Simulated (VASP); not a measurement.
Set up this calculation in VASP 6.6.1, as the native input.

```
Task                   : single point
Functional             : PBE
Potentials or basis    : VASP PAW PBE potentials, release 64 (Dy, N)
Cutoff                 : 520 eV
k mesh                 : 5 × 5 × 6
Occupations            : gaussian, width 0.05 eV
Spin                   : collinear spin, antiferromagnetic start
Starting moments       : [5.0, -5.0, 0.0, 0.0] μB
Hubbard terms          : Dy f U = 7 eV
Supercell matrix       : [1, 1, 0, -1, 1, 0, 0, 0, 1]
Further INCAR settings : ALGO = Normal; EDIFF = 1e-06; NBANDS = 37
```

The structure of DyN lies in POSCAR:

```
DyN
1.0
    2.9623967600      2.9623967600      0.0000000000
   -2.9623967600      2.9623967600      0.0000000000
    0.0000000000      0.0000000000      2.9623967600
Dy N
2 2
Direct
    0.0000000000      0.0000000000      0.0000000000
    0.5000000000      0.5000000000      0.0000000000
    0.5000000000      0.0000000000      0.5000000000
    0.0000000000      0.5000000000      0.5000000000
```

The cell comes from a database or a generator and needn't be the stable form of this composition.

One way to write it, as run:

INCAR

```
SYSTEM = DyN
PREC = Accurate
ENCUT = 520
EDIFF = 1E-6
ISMEAR = 0
SIGMA = 0.05
LREAL = .False.
LASPH = .True.
NELM = 150
ALGO = Normal
ISIF = 2
LWAVE = .False.
LCHARG = .False.
ISPIN = 2
MAGMOM = 5 -5 0 0
LORBIT = 11
LMAXMIX = 6
LDAU = .True.
LDAUTYPE = 2
LDAUL = 3 -1
LDAUU = 7 0
LDAUJ = 0 0
LDAUPRINT = 1
GGA = PE
NBANDS = 37
```

KPOINTS

```
Automatic mesh
0
Gamma
  5 5 6
  0 0 0
```

Potentials or basis: VASP PAW PBE potentials, release 64 (Dy, N).

Run with:

```console
$ cat potpaw_PBE.64/Dy/POTCAR potpaw_PBE.64/N/POTCAR > POTCAR
$ mpirun -np 1 vasp_std > vasp.out
```

Results of the run:

```
Pressure                                              : 7.9 GPa
Band gap on the k mesh                                : none (metal or under the smearing width)
Net moment                                            : 0.00 μB per cell
Site moments                                          : Dy +4.96, -4.96; N +0.00 μB
Valence electrons inside the program's atomic spheres : Dy 17.80; N 3.64
```

Caveat: the magnetic or orbital state may not be the lowest; spin-orbit coupling is left out, which moves the levels of the heavy elements.

Wall time 6.8 min on 1 thread of AMD EPYC 9R45 96-Core Processor (Zen 5) (shared host), peak memory 0.21 GiB.
